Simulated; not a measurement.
All numbers below come from an electronic-structure code, DFT PBE, scalar-relativistic, plane waves, PAW. Settings: cutoff 420 eV, Γ-centred meshes spaced at most about 0.3 Å⁻¹, and about 0.25 Å⁻¹ or finer for metals (2π included), Gaussian smearing. No spin polarisation in the final relaxations.

Temperature and zero-point effects are left out. All come from trial cells, and lower structures may exist.

Question: Order these relaxed structures of Si5F by energy, lowest first, with the energy over the lowest of them.
1.

```
CELL_PARAMETERS angstrom
4.85422 0.00000 0.00000
-2.42711 4.20388 0.00000
0.00000 0.00000 4.53399
ATOMIC_POSITIONS crystal
Si 0.00000 0.50000 0.50000
Si 0.33333 0.66667 0.00000
Si 0.66667 0.33333 0.00000
Si 0.50000 0.00000 0.50000
Si 0.50000 0.50000 0.50000
F 0.00000 0.00000 0.00000
```

2.

```
CELL_PARAMETERS angstrom
4.35157 0.00000 0.00000
-2.17579 3.76857 0.00000
0.00000 0.00000 5.14854
ATOMIC_POSITIONS crystal
Si 0.33333 0.66667 0.74159
Si 0.33333 0.66667 0.25841
Si 0.66667 0.33333 0.25841
Si 0.66667 0.33333 0.74159
Si 0.00000 0.00000 0.00000
F 0.00000 0.00000 0.50000
```

3.

```
CELL_PARAMETERS angstrom
2.21268 -3.63712 0.00000
2.21268 3.63712 0.00000
0.00000 0.00000 7.63186
ATOMIC_POSITIONS crystal
Si 0.66849 0.33151 0.12867
Si 0.67019 0.32981 0.81779
Si 0.32981 0.67019 0.81779
Si 0.33151 0.66849 0.12867
Si 0.00000 0.00000 0.20100
F 0.00000 0.00000 0.41570
```

4.

```
CELL_PARAMETERS angstrom
2.67599 0.00000 0.00000
-1.33799 2.31747 0.00000
0.00000 0.00000 13.22002
ATOMIC_POSITIONS crystal
Si 0.66667 0.33333 0.85273
Si 0.33333 0.66667 0.67445
Si 0.66667 0.33333 0.50000
Si 0.33333 0.66667 0.32555
Si 0.66667 0.33333 0.14727
F 0.33333 0.66667 0.00000
```

Answer: 3 (0 meV/atom), 2 (198 meV/atom), 4 (286 meV/atom), 1 (297 meV/atom). Forms: 3 Cmm2; 2 P6/mmm; 4 P-6m2; 1 P6/mmm. Counting Si atoms around F (those within 1.25 times the shortest such distance or 1.15 times the sum of covalent radii; a plus sign parts nearer from farther groups; the shortest distance is added where it exceeds 1.18 times the sum of covalent radii): cell 3 has F 1; cell 2 has F 14 from 2.6 Å; cell 4 has F 6 from 2.5 Å; cell 1 has F 6+12 from 2.8 Å. Cell 3 holds Si–Si nets (shortest 2.37 Å); cell 2 holds Si–Si bonds in all directions (shortest 2.49 Å); cell 1 holds Si–Si nets (shortest 2.43 Å) (bonds between like non-metal atoms; other contacts aren't counted).

For metals, differences of a few meV/atom aren't resolved. Weakly bound directions are ill-defined at this level, which has no dispersion term (Cmm2), and this can change margins and order among such cells. A magnetic state wasn't ruled out in cells without spin, among them P-6m2. Cells relaxed within their symmetry can be saddle points. The Cmm2 cell of Si5F came from shaking the P6/mmm one. Some types were kept out of the candidates beforehand, so the set may lack a known form.

Timing: 4 of the runs behind this (PBE cell relaxation; inputs of 6 atoms) took 28 s to 3.2 min of wall time each, on one thread of Intel Xeon Platinum 8488C (Sapphire Rapids). Launch command: `dft run input.yaml --threads 1 --pin off --max-ram 2560MiB --backend cpu --events-out ev --progress --plain --runs-dir out`. The hosts were shared, and the program was a development build.
